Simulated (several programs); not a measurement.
**Many methods on one cell: ZnSnN₂ (ordering on wurtzite)**

An ordered 4-atom cell of ZnSnN₂ on the wurtzite lattice (P3m1), relaxed with r2SCAN in the unnamed code, was computed with several methods. The symmetry is P3m1 (No. 156, trigonal); conventional cell a = 3.388 Å, c = 5.465 Å, 13.58 Å³ an atom. Zn has 4 N at 2.03–2.10 Å; Sn has 4 N at 2.02–2.11 Å; N has 1 Zn at 2.10 Å and 3 Sn at 2.11 Å; N has 1 Sn at 2.02 Å and 3 Zn at 2.03 Å. The cell comes from a prototype generator: it can be a known phase or a hypothetical one. Spin polarisation is off.

```
Zn Sn N
1.0
     3.38847    0.00000    0.00000
    -1.69423    2.93450    0.00000
     0.00000    0.00000    5.46457
Zn Sn N
1 1 2
Cartesian
  0.0000 1.9563 -0.0862
  1.6942 0.9782 2.8093
  0.0000 1.9563 2.0139
  1.6942 0.9782 4.8259
```

Gaps and times are for a single point on this cell; volume and bulk modulus come from each method's own relaxation or energy curve at fixed shape, which is too stiff where a cell has free coordinates or axes. Times are rough, from shared hosts (Arm Neoverse N1; Arm Neoverse V1). A double dagger marks a value from a curve with shape and coordinates held. PM6 (MOPAC), PM7 (MOPAC), GFN1-xTB (tblite) treat a cluster of cells at its zone centre, which samples few k points: where these miss a band edge, the gap comes out too large for that reason alone. Gaps from k meshes are read at a limited set of points (mesh, symmetry points, PBE's band edges), so each method's own least gap may be somewhat smaller. xTB and the PM methods were fitted mostly to molecules, and can miss a solid's gap by electronvolts. Minimal bases can be far off for gaps. Times of the plane-wave ladder aren't listed, since it ran on unlike processors and cards. d marks a direct gap, i an indirect one (no mark: not told apart), a dash a value that wasn't computed or didn't pass its checks.

```
                              method              kind      gap (eV)  own volume (Å³/atom)  bulk modulus (GPa)  atoms computed  processor time
                              PBEsol         semilocal             –                 13.49                   –               4               –
light PBE (260 eV and a coarse mesh)  light plane-wave             0                     –                   –               4           1.9 s
                   GFN1-xTB (tblite)     tight binding             0                13.63‡                 75‡         cluster               –
                                 PBE         semilocal  overlap 0.03                 14.04                133‡               4               –
                      PBE/SZV (CP2K)       small basis  overlap 0.07                14.67‡                121‡               4               –
                         PM7 (MOPAC)    semi-empirical          2.51                     –                   –         cluster               –
                                 LDA         semilocal  overlap 0.04                 13.10                   –               4               –
                              r2SCAN         semilocal  overlap 0.01                 13.58                153‡               4               –
                         PM6 (MOPAC)    semi-empirical          2.84                     –                   –         cluster               –
              PBE/single zeta (GPAW)       small basis  overlap 0.04                     –                   –               4               –
                     PBE/DZVP (CP2K)       small basis             0                14.33‡                123‡               4               –
                             PBE+SOC         semilocal  overlap 0.01                     –                   –               4               –
                                PBE0            hybrid        0.48 d                     –                   –               4               –
```

Volumes against r2SCAN's: PBEsol -0.7 %, PBE +3.3 %, LDA -3.6 %.

Runs without a result: GFN2-xTB (tblite) (single point).

With PBE and r2SCAN the bands overlap or touch, or nearly. Semilocal functionals can close a real gap, so this doesn't show a metal; small gaps of other methods may in turn close between the points read or with spin-orbit coupling, and the solid may be a semimetal.

Only the rows marked +SOC include spin-orbit coupling.
